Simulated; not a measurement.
A crystal relaxed with r2SCAN has space group Amm2 (No. 38) and a = 4.014 Å, b = 8.062 Å, c = 11.355 Å.

```json
{"atom": "Xx", "site": "2a", "x": "0.0000", "y": "0.5000", "z": "0.5007"}
{"atom": "P", "site": "4e", "x": "0.5000", "y": "0.7470", "z": "0.2494"}
{"atom": "P", "site": "2a", "x": "0.0000", "y": "0.5000", "z": "0.0029"}
{"atom": "In", "site": "2b", "x": "0.5000", "y": "0.5000", "z": "0.3955"}
{"atom": "In", "site": "4d", "x": "0.0000", "y": "0.7740", "z": "0.1142"}
{"atom": "In", "site": "2b", "x": "0.5000", "y": "0.5000", "z": "0.8737"}
```

With r2SCAN the valence top lies at Γ and the conduction bottom at Γ–Z (0.20 of the way from Γ), 0.03 eV higher; the smallest vertical gap, at Γ, is 0.07 eV. (With 0.02 eV of smearing so small a gap leaves both edges partly filled, and it could close between the points sampled.) The HSE06 gap is indirect, 0.13 eV (Γ–S (0.40 of the way from Γ) to Γ), below the direct gap of 0.14 eV at Γ. Least and direct gap differ so little that the kind isn't settled. Meshes: r2SCAN 6×4×4, HSE06 4×2×2.

Question: Which element is Xx?
A. N
B. Bi
C. Sb
D. As

Answer: A. Xx is N: In4P3N, ordered on the zincblende lattice (Amm2) with 8 atoms a cell. N has 4 In at 2.23–2.34 Å; P has 4 In at 2.48–2.59 Å; P has 4 In at 2.49–2.55 Å; In has 2 N at 2.34 Å and 2 P at 2.59 Å; In has 1 N at 2.23 Å and 3 P at 2.54–2.55 Å; In has 4 P at 2.48–2.49 Å.

Values at 0 K without nuclear motion; spin polarisation is off, and the phase may be a hypothetical one.

No spin-orbit coupling is included; it can move band edges with weight on the heavy atoms by tenths of an eV.

Where an edge lies off the special points, it is a point of the mesh or the k point where a search put PBE's edge or least direct gap, reused for the other functionals, whose own edges may lie a little apart.

The meshes of the hybrids are coarse, so their gaps aren't converged to the digits shown.

Wall time of the runs with 8 atoms in the input: r2SCAN single point, 20 s on 2 threads; PBE band structure, 24 s on 2 threads; HSE06 single point, 43 s on one NVIDIA H100 GPU, with 2 threads; PBE relaxation, 61 s on 2 threads; r2SCAN relaxation, 65 s on 2 threads. They ran on 2 threads of AMD EPYC 7R13 (Zen 3), plus one NVIDIA H100 GPU for one of the runs. Each time covers all that its run computed. The hosts were shared, so the times are rough. The program was a development build.
